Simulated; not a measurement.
input.yaml

```yaml
crystal:
  lattice:
    - [-2.4544004665, 2.1058520736, 1.3027370449]
    - [2.1058520736, -2.4544004665, 1.3027370449]
    - [2.831866337, 2.831866337, -1.9411040649]
  atoms:
    - { symbol: Ir, position: [0.9775171046, 0.0224828954, 0.0] }
    - { symbol: Ir, position: [0.7724828954, 0.2275171046, 0.5] }
hamiltonian:
  xc: pbesol
  pseudopotentials:
    kind: paw
    paw:
      Ir: "pseudopotentials/Ir.paw"
basis:
  ecutwfc: 420
  fft_grid_basis: typed
kpoints:
  mp_grid: { grid: [25, 25, 14], shift: [0, 0, 0] }
magnetization:
  spin_polarized: false
scf:
  occupations: { method: fermi_dirac, width: 0.1 }
output:
  write_density: true
  write_potential: true
  elf: true
  volumetric_format: npy
```

Terminal output

```
Warning: 4 symmetry operations that the atoms keep within the bar at which the run's group was sought (crystal.symmetry.tolerance 1.0e-5, or twice it) were not taken beside the 4 unitary ones that the detection took (of a slab, those that keep its plane). If the more symmetric cell is meant, write the vectors of crystal.lattice to more decimals, or, with the positions in fractional coordinates, give it by lengths and angles (which lays the cell in the standard orientation, to which the deck's other Cartesian keys then refer), with the lengths that are meant to be equal typed equal, the angles likewise, and each angle that the symmetry fixes typed at its exact value (of a frozen-density pass: in the run whose state it reads). The detection then takes those 4 too, where the atoms keep them as a group. The lattice (crystal.lattice as typed, or as saved on a frozen-density pass laid at its state's geometry) misses each of them by more than the tolerance, the farthest off changing a squared length by the fraction 2.4e-5. The run does not impose them: its cell is that one, or, where this deck is also told that its lattice was moved onto its group, that cell laid onto the operations that were taken. If the cell is strained on purpose, what lies past the tolerance is rightly left out.
Warning: the record states the generating functional pbe (its physics header spells it `PBE`), which answers neither for hamiltonian.xc's functional nor for the pbesol family's — results may be inconsistent (PPs are generated against a specific XC)
Engine: dft, aarch64-unknown-linux-gnu
Pseudopotentials: kind: paw
Pseudopotential: Ir, paw, valence charge 17, recommended cutoff 420 eV (normal) 
Functional definition: PBEsol
  exchange = pbesol_x
  correlation = pbesol_c
Crystal: 2 atoms, lattice volume = 30.562 Å³
Basis set: ecut = 420 eV, 609 PW (Γ)
Bands: 21, of which v1, the nominal top of the filled ones, is band 17 counted from 1 (16 counted from 0)
Symmetry: 4 space group operations
Space group: C2/c (ITA 15), of the structure as read, at distance tolerance 3.1e-5 Å
k-points: 2288 of 8750
Non-local potential: Ir, projectors of the file, l = 0: 3, l = 1: 2, l = 2: 2, l = 3: 1
PAW form: soft (Blöchl's): semilocal exchange-correlation on the pseudo side does not see the compensation charge
PAW frozen core: Ir, regenerated for the run's functional, and the local potential with it (the file was generated under x = pbe(κ = 0.804, μ = 0.2195149727645171), c = pbe(β = 0.06672455060314922))
PAW one-centre angular grid: Ir, 590 points (default); XC on 64 Gauss nodes
Initial density: superposition of atomic densities (neutral atoms: chi_scale 0, normalization atom), corrected by the library's trained network
Initial wavefunctions: pseudopotential atomic-orbital guess
Functional: x = pbesol(κ = 0.804, μ = 0.12345679012345678), c = pbesol(β = 0.046)
SCF iter   1: F=—  HF=-23597.120273 eV  |F-HF|=—  |Δ(HF+E_count)|=         —  Δρ=1.27e-2  dr2=1.79e-2  ethr=1.77e-3  ⟨swp⟩=4.4  Hψ=183238  notcnv=0
SCF iter   2: F=—  HF=-23597.119273 eV  |F-HF|=—  |Δ(HF+E_count)|=   1.00e-3  Δρ=6.97e-3  dr2=5.25e-3  ethr=5.28e-5  ⟨swp⟩=1.6  Hψ=76361  notcnv=0
SCF iter   3: F=—  HF=-23597.118842 eV  |F-HF|=—  |Δ(HF+E_count)|=   4.31e-4  Δρ=6.47e-4  dr2=6.78e-5  ethr=1.54e-5  ⟨swp⟩=2.2  Hψ=66212  notcnv=0
SCF iter   4: F=—  HF=-23597.118838 eV  |F-HF|=—  |Δ(HF+E_count)|=   4.08e-6  Δρ=9.38e-5  dr2=2.17e-6  ethr=2.00e-7  ⟨swp⟩=2.3  Hψ=71470  notcnv=0
SCF iter   5: F=—  HF=-23597.118838 eV  |F-HF|=—  |Δ(HF+E_count)|=   1.61e-7  Δρ=2.39e-5  dr2=1.34e-7  ethr=6.38e-9  ⟨swp⟩=2.2  Hψ=66358  notcnv=0
SCF iter   6: F=-23597.118838 eV  HF=-23597.118838 eV  |F-HF|=2.56e-9  |Δ(HF+E_count)|=   2.42e-8  Δρ=5.35e-6  dr2=7.87e-9  ethr=2.94e-10  ⟨swp⟩=2.1  Hψ=92846  notcnv=0
SCF 1 converged in 6 iterations: F = -23597.118838 eV  dr2 = 7.87e-9
SCF converged after 6 iterations
Free energy (F): -23597.118838 eV
Harris-Foulkes:  -23597.118838 eV  (|F-HF|=2.56e-9)
Internal energy: -23597.053545 eV  (E = F + TS)
E sigma→0 (E₀):  -23597.086191 eV
Entropy (-TS):   -0.065293 eV (-32.646 meV/atom)
Fermi energy:    22.948068 eV
--- Per-component energies (eV) ---
  E_band       = -243.582959
  E_kinetic    = 1245.686067
  E_local      = -2424.832338  (includes V_loc(G=0)·N_el)
  E_nonlocal   = 153.401425
  E_hartree    = 924.989343
  E_xc         = -531.969150
  E_vxc        = -598.042365  (∫ρ·V_xc dr)
  E_paw        = -18177.932227  (= ΣΔE_a)
  E_vpaw       = -469.775340  (= ΣTr[D̂ρ^β])
  E_aug_tail   = 0.000131  (compensation charges beyond the density's cutoff)
  E_ewald      = -4786.927366
  E_core_change = 0.530570  (= ΣΔE_core)
  E_smearing   = -0.065293  (= −TS)
  E_closure    = 0.000000  (closes the sum)
  Σ components = -23597.118838   (vs F -23597.118838, Δ=0.00e0)
--- Band table (eV; the first three rows and the last of 2288) ---
  k-point 0: bands = ["-69.4177", "-69.2967", "-26.6522", "-26.3919", "-26.1125", "-25.9141", "-25.8449", "-25.8332", "12.9013", "16.0135", "17.1705", "17.7271", "18.9678", "21.1368", "21.8725", "22.0814", "23.3349", "23.5398", "24.7861", "27.2158", "31.0382"]
  k-point 1: bands = ["-69.4161", "-69.2982", "-26.6437", "-26.3860", "-26.1099", "-25.9166", "-25.8513", "-25.8440", "12.9882", "16.0624", "17.0355", "17.9544", "18.9262", "20.9635", "21.7285", "22.3023", "23.1249", "23.6820", "24.8661", "26.7951", "31.1268"]
  k-point 2: bands = ["-69.4117", "-69.3027", "-26.6184", "-26.3686", "-26.1025", "-25.9238", "-25.8754", "-25.8703", "13.2450", "16.1976", "16.8591", "18.4096", "18.8030", "20.6583", "21.4051", "22.6707", "22.7460", "23.9959", "24.9133", "25.7799", "31.4178"]
  k-point 2287: bands = ["-69.3561", "-69.3561", "-26.6355", "-26.6355", "-26.0167", "-26.0167", "-25.7741", "-25.7741", "15.8490", "15.8490", "18.7323", "18.7323", "21.3121", "21.3121", "21.7827", "21.7827", "22.3092", "22.3092", "23.3605", "23.3605", "29.2270"]
```

Time and hardware: the run behind this (2 atoms in its input) took 31 s of wall time on 2 threads (processor not recorded). The program was a development build.
